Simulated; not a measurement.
## One input, then a changed one: Mg2Ge (begun as CdCl2 type, now Fm-3m)

First run: DFT, PBE, PAW with the program's default frozen-core files, scalar-relativistic.

Command: `dft run input.yaml --threads 1 --pin off --max-ram 3072MiB --backend cpu --events-out ev --progress --plain --runs-dir out` It took 39 s on 1 thread of Arm Neoverse V1 (shared host), peak memory 0.48 GiB.

```yaml
crystal:
  lattice:
    - [2.2705725135, -1.3109156519, 3.7073885566]
    - [0.0, 2.6218313037, 3.7073885566]
    - [-2.2705725135, -1.3109156519, 3.7073885566]
  atoms:
    - { symbol: Ge, position: [0.0, 0.0, 0.0] }
    - { symbol: Mg, position: [0.2499929915, 0.2499929915, 0.2499929915] }
    - { symbol: Mg, position: [0.7500070085, 0.7500070085, 0.7500070085] }
kpoints:
  mp_grid: { grid: [12, 12, 12] }
scf:
  occupations: { method: fermi_dirac, width: 0.05 }
hamiltonian:
  xc: pbe
  pseudopotentials: { kind: paw }
output:
  forces: true
  stress: true
  eigenvalues: true
  efg: { contact_densities: true }
  populations: true
  bader: true
  dos: { projected: true, de: 0.2, e_range: [-14, 8] }
  write_density: true
  write_potential: true
  elf: true
  volumetric_format: npy
```

The cell comes from a relaxation on PAW files under the same functional, begun from a prototype that needn't be the stable phase.

It converges in 8 SCF iterations at a pressure of 0.00 GPa, cutoff 420 eV.

The input is then changed:

```diff
   xc: pbe
-  pseudopotentials: { kind: paw }
+  pseudopotentials: { kind: paw_fr }
 output:
   populations: true
-  bader: true
-  dos: { projected: true, de: 0.2, e_range: [-14, 8] }
-  write_density: true
-  write_potential: true
-  elf: true
-  volumetric_format: npy
+magnetization:
+  noncollinear: true
+  spin_orbit: true
```

Predict the outcome of the changed run.

It converges in 7 SCF iterations at a pressure of -0.01 GPa, cutoff 420 eV. More than one line changes, and not each need have an effect.
